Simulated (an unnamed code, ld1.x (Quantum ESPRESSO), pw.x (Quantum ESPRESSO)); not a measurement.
**From atom to crystal: TM potential for beryllium**

| Property | Result |
| --- | --- |
| Element | beryllium (Be) |
| Generator | ld1.x (Quantum ESPRESSO) 7.5 |
| Type | norm-conserving Troullier–Martins (Kleinman–Bylander form) |
| Functional | PBEsol |
| Relativity | scalar-relativistic |
| Frozen core | [He] |
| Valence charge | 2 |
| Reference configuration | 2s1.5 2p0 (charge +0.5) |
| Partial waves | 2s (bound): rc 1.60 bohr; 3d channel at 0.5 Ry: rc 3.45 bohr; 2p (bound, empty): rc 4.20 bohr |
| Local potential | the p channel |
| Core correction | Bessel-smoothed model core inside 0.80 bohr |

Atomic tests: cutoffs needed: 10 Ry and 18 Ry (the cutoffs (Ry, on a coarse ladder) from which the occupation-weighted sum of valence levels, in a spherical-Bessel basis at the reference potential, stays within 10 and 1 mRy of its value at 400 Ry); ghost test: no extra level below or beside the all-electron valence levels (s, d, p, f tested) (spherical-Bessel basis up to 400 Ry, 20 bohr box); largest excitation error: -122 meV (all-electron minus pseudo) for 2s0 2p1, out of 5 test configurations.

Crystal test: sc Be in pw.x 7.5, no spin, 15³ k-points, Fermi–Dirac smearing 0.01 Ry, cutoffs 50/200 Ry. The reference is all-electron LAPW (unnamed code) with the same functional, mesh and smearing; V0 and B0 come from Birch–Murnaghan fits to the pressures at five volumes. Errors are pseudo minus all-electron; Δ is the rms difference of the E(V) curves that follow from these fits, minima aligned, over ±6 % about the mean V0. Mesh and smearing are coarse, so the numbers serve the comparison and aren't converged zero-temperature values; the lattice is a test structure that the element need not adopt.

All-electron: a0 = 2.166 Å (V0 = 10.16 Å³/atom), B0 = 76.1 GPa.

Task: How far does the potential miss the all-electron equation of state?

Result: mean pressure error (GPa): +29.58. The pressure does not cross zero within the volumes sampled, so no fit is given. The largest radius (4.20 bohr) exceeds half the bond length (2.04 bohr), so the spheres overlap, which is one possible source of error among others. This is a poor potential for the solid.

```
V (Å³/atom)  P all-electron (GPa)  P pseudo (GPa)
      9.549                  5.22           38.36
      9.801                  2.90           34.11
     10.052                  0.82           30.26
     10.303                 -1.04           26.76
     10.555                 -2.73           23.60
```

Task: At the middle volume, how do free energy and pressure move when the wave cutoff is lowered (ecutrho kept at four times it)?

Result:

```json
{"cutoff (Ry)": "22", "shift of F (meV/atom)": "+6.5", "shift of P (GPa)": "+1.38"}
{"cutoff (Ry)": "30", "shift of F (meV/atom)": "+5.8", "shift of P (GPa)": "-0.27"}
{"cutoff (Ry)": "40", "shift of F (meV/atom)": "+3.3", "shift of P (GPa)": "-0.19"}
```

The run at the middle volume (120 k-points, 5 iterations) took about 2.1 s on one core of a shared host (Neoverse-V1, 32 threads, 247 GiB, load 24).
